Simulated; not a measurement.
# Two self-consistent states of CoN, rocksalt type

An SCF can end in more than one state. Here CoN, rocksalt type, a known structure type filled with other elements, at an estimated volume, is run from each state found earlier: which lies lowest, and what else changes?

Program: an electronic-structure code. Level of theory: DFT, PBE, with U_eff = 6.21 eV on Co d, plane waves, PAW. These are calculated values, not measurements.

### Step 1. The system as given

Symmetry: Fm-3m, No. 225, cubic system. The conventional cell has a = 4.107 Å, b = 4.107 Å, c = 4.107 Å, α = 90.00°, β = 90.00°, γ = 90.00°. Co (site symmetry m-3m) has 6 N at 2.05 Å as nearest neighbours. N (site symmetry m-3m) is surrounded by 6 Co at 2.05 Å.

In its conventional cell, by symmetry (the run takes the cell typed in the input):

```cif
data_structure
_symmetry_space_group_name_H-M 'Fm-3m'
_symmetry_Int_Tables_number 225
_cell_length_a 4.1074
_cell_length_b 4.1074
_cell_length_c 4.1074
_cell_angle_alpha 90.000
_cell_angle_beta 90.000
_cell_angle_gamma 90.000
_cell_volume 69.29
loop_
_atom_site_label
_atom_site_type_symbol
_atom_site_symmetry_multiplicity
_atom_site_Wyckoff_symbol
_atom_site_fract_x
_atom_site_fract_y
_atom_site_fract_z
_atom_site_occupancy
Co1 Co 4 a 0.00000 0.00000 0.00000 1
N1 N 4 b 0.50000 0.00000 0.00000 1
```

The states: A, Co1 up, Co2 down (collinear spin); B, Co1 down, Co2 down, N3 up, N4 up (collinear spin). Each run reads its own saved solution as saved_state.

### Step 2. Run from state A

input.yaml reads:

```yaml
crystal:
  lattice:
    - [4.10737068, 2.05368534, 2.05368534]
    - [2.05368534, 4.10737068, 2.05368534]
    - [2.05368534, 2.05368534, 4.10737068]
  symmetry: { detect: false, time_reversal: true }
  atoms:
    - { symbol: Co, position: [0.0, 0.0, 0.0], spin: 4.0 }
    - { symbol: Co, position: [0.5, 0.5, 0.5], spin: -4.0 }
    - { symbol: "N", position: [0.25, 0.25, 0.25] }
    - { symbol: "N", position: [0.75, 0.75, 0.75] }
kpoints:
  mp_grid: { grid: [7, 7, 7], shift: [0, 0, 0] }
magnetization:
  spin_polarized: true
scf:
  occupations: { method: fermi_dirac, width: 0.0131 }
  lower_state_search: "off"
  max_iter: 200
hamiltonian:
  pseudopotentials: { kind: paw }
  xc: pbe
  hubbard:
    projectors: all-electron-ortho-atomic
    sites: [{ species: Co, l: d, u_eff: 6.21 }]
basis:
  ecutwfc: 420
  fft_grid_basis: typed
output:
  forces: true
  stress: true
  eigenvalues: true
  bader: true
  populations: true
  elf: true
  write_potential: true
  volumetric_format: npy
  dos:
    e_range: [-12, 8]
    de: 0.05
    projected: { site_lists: { Co: [Co], "N": ["N"] } }
checkpoint:
  read: saved_state
```

Launch:

```bash
$ dft run input.yaml --threads 1 --pin off --max-ram 2560MiB --backend cpu --events-out ev --progress --plain --runs-dir out
```

The program printed, cut to the lines that bear on the results:

```text
Warning: checkpoint.read: basis.xc_grid differs: saved 1, current 2 (points along each axis for each point of the dense box; where the key is left out runs that use forces, runs that use the stress, dielectric runs by a finite field, finite-displacement phonons, runs of [...]
Warning: RAYON_NUM_THREADS=1 ignored (pool sized by the plan → 1); use --threads N
Co: projections on atomic orbitals take those of the free atom [Ne] 3s2 3p6 3d7 4s2, of charge +0.00 (hamiltonian.pseudopotentials.projection_atoms); the dataset's partial waves leave at most 1.4e-6 of an orbital's norm unspanned inside its sphere
N: projections on atomic orbitals take those of the free atom [He] 2s2 2p3, of charge +0.00 (hamiltonian.pseudopotentials.projection_atoms); the dataset's partial waves leave at most 9.3e-9 of an orbital's norm unspanned inside its sphere
[...]
Pseudopotentials: kind: paw
Pseudopotential: Co, paw, valence charge 17, recommended cutoff 420 eV (normal), Co.paw
Pseudopotential: N, paw, valence charge 5, recommended cutoff 420 eV (normal), N.paw
Functional definition: PBE
[...]
Crystal: 4 atoms, lattice volume = 34.647 Å³
Basis set: ecut = 420 eV, 675 PW (Γ), exchange–correlation on 72×72×72 points (8 copies of the dense FFT grid, shifted against one another)
Bands: 32, of which v1, the nominal top of the filled ones, is band 22 counted from 1 (21 counted from 0)
Symmetry: 1 space group operations
k-points: 172 of 343 (time reversal used)
[...]
Starting moments: Σ|m| = 8 μB on 2 of 4 sites; this step starts from the density that it was given
[...]
SCF converged after 11 iterations
Magnetization: 0.8426 μB (22.4213 up, 21.5787 down)
Absolute magnetization: 5.0869 μB (∫|ρ↑−ρ↓|, with the PAW one-centre terms)
Spin contamination: 2.1956 ħ² per cell (⟨S²⟩ above its minimum at these occupations)
Per-site moments (μB) at R_I (Å): [(2.388600387577314, 0.84714520275), (-2.001926493351768, 0.8471452027499998), (0.18682225217394158, 0.84714520275), (0.18682223034115064, 0.8471452027499998)]
Free energy (F): -11011.324653 eV
[...]
E sigma→0 (E₀):  -11011.323997 eV
Entropy (-TS):   -0.001312 eV (-0.328 meV/atom)
Fermi energy:    15.483634 eV
[...]
--- Forces (eV/Å), atoms counted from 1 ---
  atom   1  Co     0.00000005     0.00000007     0.00000004
  atom   2  Co    -0.00000006    -0.00000004    -0.00000004
  atom   3  N     -0.61709658    -0.61712042    -0.61714196
  atom   4  N      0.61709660     0.61712039     0.61714192
[...]
--- Stress (GPa, compression-positive) ---
       25.243873      -0.364075      -0.364194
       -0.364122      25.243363      -0.364283
       -0.364195      -0.364273      25.243151
  P = ⅓ Tr σ = 25.2435 GPa (252.435 kbar)
--- Band table (eV; the first three rows and the last of 344) ---
[...]
Occupation matrices written to <dir>
--- Löwdin populations: 4 sites ---
  site symbol       q [e]    m [muB]
     0     Co     15.8254     2.4603
     1     Co     15.8822    -2.0992
     2      N      6.0400     0.2406
     3      N      6.0400     0.2406
  spilling = 0.004829 (of n_electrons = 44.000000)
--- Bader charges: 4 sites ---
  site symbol  charge [e]  shift [e]    m [muB]
     0     Co      1.2429     0.0021     2.5038
     1     Co      1.2165     0.0023    -2.0949
     2      N     -1.2297     0.0022     0.2169
     3      N     -1.2297     0.0022     0.2169
  estimated error of the sums over rays = 3.9e-4 e
```

Wall time 50 s (1 thread of Intel Xeon 6975P-C (Granite Rapids), shared host); peak memory 0.77 GiB.

### Step 3. What state A looks like

Counts of states in windows (eV from the Fermi level; tetrahedra), total and projected:

```
from    to  total    up  down  Co d   N p
-8.0  -7.0   2.24  1.26  0.98  1.42  0.67
-7.0  -6.0   4.39  2.39  2.00  3.10  1.15
-6.0  -5.0   3.42  1.54  1.87  2.58  0.72
-5.0  -4.0   3.21  1.53  1.68  2.33  0.74
-4.0  -3.0   2.56  1.19  1.36  1.82  0.66
-3.0  -2.0   2.57  1.57  1.00  1.06  1.35
-2.0  -1.0   3.11  1.36  1.75  1.25  1.68
-1.0   0.0   2.34  1.50  0.84  0.72  1.45
 0.0   1.0   2.01  0.55  1.45  0.58  1.34
 1.0   2.0   0.03  0.00  0.03  0.01  0.02
 2.0   3.0   0.09  0.09  0.00  0.07  0.01
 3.0   4.0   3.85  2.63  1.22  3.12  0.57
 4.0   5.0   2.02  0.28  1.74  1.40  0.51
```

Gathered by element (positive charge: electrons given up): Löwdin charges also hold the electrons that the projection spills.

```
element  atoms  Bader charge (e)  Bader volume (Å³)  Löwdin charge (e)  Bader moment, size (μB)
     Co      2    +1.22 to +1.24                7.8     +1.12 to +1.17             2.09 to 2.50
      N      2             -1.23                9.5              -1.04                     0.22
```

Löwdin charges rest on a small set of atomic orbitals that misses 0.5 % of the electrons, so they need not add up to the cell's charge and can differ from Bader's even in sign.

Eigenvalues of the corrected shells' occupation matrices:

```
atom  shell  spin               eigenvalues
 Co1      d    up  0.95 0.95 0.99 0.99 1.00
 Co1      d  down  0.06 0.20 0.20 0.97 0.97
 Co2      d    up  0.07 0.28 0.28 0.98 0.98
 Co2      d  down  0.87 0.87 0.99 0.99 1.00
```

The main site moments: Co1 up, Co2 down.

### Step 4. State B: the run

Changes to input.yaml since step 2:

```diff
@@ -5,3 +5,2 @@
     - [2.05368534, 2.05368534, 4.10737068]
-  symmetry: { detect: false, time_reversal: true }
   atoms:
@@ -11,4 +10,16 @@
     - { symbol: "N", position: [0.75, 0.75, 0.75] }
+  symmetry: { detect: false, time_reversal: true }
 kpoints:
   mp_grid: { grid: [7, 7, 7], shift: [0, 0, 0] }
+  band_path:
+    path:
+      - [0.0, 0.0, 0.0]
+      - [0.5, 1.0, 0.5]
+      - [0.875, 1.25, 0.875]
+      - [1.125, 1.125, 0.75]
+      - [0.0, 0.0, 0.0]
+      - [1.0, 1.0, 1.0]
+      - [1.0, 1.25, 0.75]
+      - [0.5, 1.0, 0.5]
+    npoints: 20
 magnetization:
```

Launch:

```bash
$ dft run input.yaml --threads 1 --pin off --max-ram 2560MiB --backend cpu --events-out ev --progress --plain --runs-dir out
```

The program printed, cut to the lines that bear on the results:

```text
Warning: checkpoint.read: basis.xc_grid differs: saved 1, current 2 (points along each axis for each point of the dense box; where the key is left out runs that use forces, runs that use the stress, dielectric runs by a finite field, finite-displacement phonons, runs of [...]
Warning: RAYON_NUM_THREADS=1 ignored (pool sized by the plan → 1); use --threads N
Co: projections on atomic orbitals take those of the free atom [Ne] 3s2 3p6 3d7 4s2, of charge +0.00 (hamiltonian.pseudopotentials.projection_atoms); the dataset's partial waves leave at most 1.4e-6 of an orbital's norm unspanned inside its sphere
N: projections on atomic orbitals take those of the free atom [He] 2s2 2p3, of charge +0.00 (hamiltonian.pseudopotentials.projection_atoms); the dataset's partial waves leave at most 9.3e-9 of an orbital's norm unspanned inside its sphere
[...]
Pseudopotentials: kind: paw
Pseudopotential: Co, paw, valence charge 17, recommended cutoff 420 eV (normal), Co.paw
Pseudopotential: N, paw, valence charge 5, recommended cutoff 420 eV (normal), N.paw
Functional definition: PBE
[...]
Crystal: 4 atoms, lattice volume = 34.647 Å³
[...]
WARN: the starting moments were not kept: 1 of 2 ended reversed and 1 kept their direction, counting a site from 0.1 of the cell's largest site moment. The largest reversed, site 0 (counted from 0, in the order of the report's site_moments_mub), started with +4.0 μB and closes at -2.2e0 [...]
Free energy (F): -11012.257466 eV
[...]
E sigma→0 (E₀):  -11012.256858 eV
Entropy (-TS):   -0.001216 eV (-0.304 meV/atom)
Fermi energy:    15.781598 eV
[...]
--- Forces (eV/Å), atoms counted from 1 ---
  atom   1  Co    -0.00000038    -0.00000038    -0.00000039
  atom   2  Co     0.00000038     0.00000038     0.00000037
  atom   3  N      0.00558923     0.00565431     0.08798522
  atom   4  N     -0.00558924    -0.00565433    -0.08798523
[...]
--- Stress (GPa, compression-positive) ---
       23.946022      -0.106528       0.213233
       -0.106675      23.947968       0.213538
        0.212924       0.213111      24.578939
  P = ⅓ Tr σ = 24.1576 GPa (241.576 kbar)
--- Band table (eV; the first three rows and the last of 344) ---
[...]
Occupation matrices written to <dir>
--- Löwdin populations: 4 sites ---
  site symbol       q [e]    m [muB]
     0     Co     15.8275    -2.3679
     1     Co     15.8351    -2.3618
     2      N      6.0614     0.3760
     3      N      6.0614     0.3760
  spilling = 0.004876 (of n_electrons = 44.000000)
--- Bader charges: 4 sites ---
  site symbol  charge [e]  shift [e]    m [muB]
     0     Co      1.2549     0.0021    -2.3594
     1     Co      1.2478     0.0021    -2.3543
     2      N     -1.2514     0.0021     0.3569
     3      N     -1.2514     0.0021     0.3569
  estimated error of the sums over rays = 4.0e-4 e
```

Run time: 79 s. Hardware: 1 thread of Intel Xeon 6975P-C (Granite Rapids), shared host; peak memory 0.76 GiB.

### Step 5. State B: levels and charges

States per cell by energy window, from dos.tsv and pdos.tsv (tetrahedra; eV from the Fermi level):

```
from    to  total    up  down  Co d   N p
-8.0  -7.0   3.24  0.52  2.73  2.31  0.80
-7.0  -6.0   3.75  1.09  2.67  2.60  1.02
-6.0  -5.0   3.38  1.33  2.04  2.66  0.62
-5.0  -4.0   3.05  1.38  1.67  2.41  0.54
-4.0  -3.0   2.50  1.94  0.56  1.21  1.17
-3.0  -2.0   3.38  2.07  1.31  1.46  1.64
-2.0  -1.0   2.51  1.47  1.04  0.81  1.55
-1.0   0.0   1.24  0.18  1.07  0.21  0.94
 0.0   1.0   1.02  0.00  1.02  0.17  0.79
 1.0   2.0   1.01  0.03  0.98  0.20  0.78
 2.0   3.0   2.32  2.29  0.02  2.10  0.15
 3.0   4.0   2.29  2.29  0.00  1.87  0.27
 4.0   5.0   1.32  1.32  0.00  0.89  0.37
```

Gathered by element (positive charge: electrons given up): Löwdin charges also hold the electrons that the projection spills.

```
element  atoms  Bader charge (e)  Bader volume (Å³)  Löwdin charge (e)  Bader moment, size (μB)
     Co      2             +1.25                7.8     +1.16 to +1.17             2.35 to 2.36
      N      2             -1.25                9.5              -1.06                     0.36
```

Löwdin charges rest on a small set of atomic orbitals that misses 0.5 % of the electrons, so they need not add up to the cell's charge and can differ from Bader's even in sign.

Eigenvalues of the corrected shells' occupation matrices:

```
atom  shell  spin               eigenvalues
 Co1      d    up  0.07 0.20 0.21 0.99 0.99
 Co1      d  down  0.91 0.91 0.99 0.99 1.00
 Co2      d    up  0.06 0.21 0.21 0.99 0.99
 Co2      d  down  0.91 0.91 0.99 0.99 1.00
```

The main site moments: Co1 down, Co2 down, N3 up, N4 up.

### Step 6. The states side by side

```
state  free energy (meV/atom)  largest site moment (μB)  size of the net moment (μB/cell)    gap (eV)  pressure (GPa)  largest force (eV/Å)  SCF cycles
    A                   233.2                      2.39                              0.84       metal            25.2                  1.07          11
    B                     0.0                      2.24                              4.00  half-metal            24.2                  0.09          17
```

State B lies lowest, 233.2 meV per atom under state A. They differ in kind: A is a metal, B is a half-metal. At the same volume their pressures differ by 1.1 GPa. Every run converged, so convergence alone does not show that a state is the lowest.

Keep in mind: the k mesh is coarse for a cell without a gap.
